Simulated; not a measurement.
Method: DFT PBE, scalar-relativistic, plane waves, PAW. All cells share a 420 eV cutoff and Γ-centred k meshes spaced about 0.3 Å⁻¹ or finer (0.25 for metals, 2π included). No spin polarisation.

These are static total energies at zero pressure.

Compare these two cells of Ga2S, each relaxed at this level.

A.

```xyz
6
Lattice="3.4273 -4.2796 0.0000 3.4273 4.2796 0.0000 0.0000 0.0000 4.8769" Properties=species:S:1:pos:R:3 pbc="T T T"
Ga    3.4273   -0.8840    3.3448
Ga    3.4273   -3.3956    3.3448
Ga    3.4273    0.8840    1.5321
Ga    3.4273    3.3956    1.5321
S     1.7136    0.0000    0.0000
S     5.1409    0.0000    0.0000
```

B.

```xyz
3
Lattice="3.7473 0.0000 0.0000 -1.8737 3.2453 0.0000 0.0000 0.0000 4.9551" Properties=species:S:1:pos:R:3 pbc="T T T"
Ga    1.8737    1.0818    3.4059
Ga    0.0000    2.1635    1.5492
S     0.0000    0.0000    0.0000
```

Task: Which would you expect to be lower, and how large is the difference?

Result: A is lower, by 75 meV/atom. A has space group Cmme (No. 67), 23.8 Å³/atom and no gap on its mesh; B has the anti-cadmium iodide type, space group P-3m1 (No. 164), 20.1 Å³/atom and no gap. Counting S atoms around Ga (those within 1.25 times the shortest such distance or 1.15 times the sum of covalent radii, 1.27 where that leaves under three), A has Ga 2 and B has Ga 3. The lower one is the more open, so pressure narrows the difference. Both come from trial cells of a structure search.

With atoms moved at random, A and B came back.

Run time: one of the runs behind this, the PBE phonon run, took 2 min (wall time) on 3 threads of Intel Xeon 6975P-C (Granite Rapids), with a peak memory of 2 GiB. The command was `dft run input.yaml --threads 3 --pin off --max-ram 7680MiB --backend cpu --events-out ev --progress --plain --runs-dir out`. The host was shared with other jobs. The program was a development build.
